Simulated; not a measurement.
Method: DFT PBE, scalar-relativistic, plane waves, PAW. Settings of the last relaxation (2-atom cell): 420 eV, 18×18×18 k points, Gaussian smearing of 0.10 eV, no spin polarisation.

The zero of energy is the elements' standard structures at the same level; no fitted shifts are applied.

**Question.** Propose a candidate for a cubic metal made of Se and Ti, with a formation energy near −0.85 eV/atom and a density near 6.41 g/cm³, in a cell of 2 atoms. Its symmetry should be Pm-3m (No. 221).

**Answer.** TiSe, space group Pm-3m (No. 221). Around Ti lie 8 Se at 2.77 Å and 6 Ti at 3.20 Å; Se has 8 Ti at 2.77 Å and 6 Se at 3.20 Å.

```cif
data_structure
_symmetry_space_group_name_H-M 'P 1'
_symmetry_Int_Tables_number 1
_cell_length_a 3.2036
_cell_length_b 3.2036
_cell_length_c 3.2036
_cell_angle_alpha 90.000
_cell_angle_beta 90.000
_cell_angle_gamma 90.000
_cell_volume 32.88
loop_
_atom_site_label
_atom_site_type_symbol
_atom_site_fract_x
_atom_site_fract_y
_atom_site_fract_z
_atom_site_occupancy
Ti1 Ti 0.00000 0.00000 0.00000 1
Se1 Se 0.50000 0.50000 0.50000 1
```

* Volume per atom: 16.44 Å³
* Density: 6.41 g/cm³
* Formation energy: −0.85 eV/atom
* Gap on the 18×18×18 mesh of the 2-atom cell: 0 eV (a metal)

The structure comes from a generated guess, relaxed at this level; another structure or a mixture of phases may lie lower. The answer needn't be unique; the calculation gave this one.

The reference form of Se is held partly by dispersion forces, which this level lacks. A later test with randomly moved atoms came back to the same energy, though modes that don't fit the test's cell weren't probed.

Wall time of the runs with 2 atoms in the input, where recorded: PBE single point, 3.8 s; PBE cell relaxation (2 runs), 13 to 33 s each. They ran on one thread of Arm Neoverse V1. Launch command: `dft run input.yaml --threads 1 --pin off --max-ram 2048MiB --backend cpu --events-out ev --progress --plain --runs-dir out`. The times give a sense of scale, and aren't a controlled comparison. The hosts were shared with other jobs. The program was a development build.
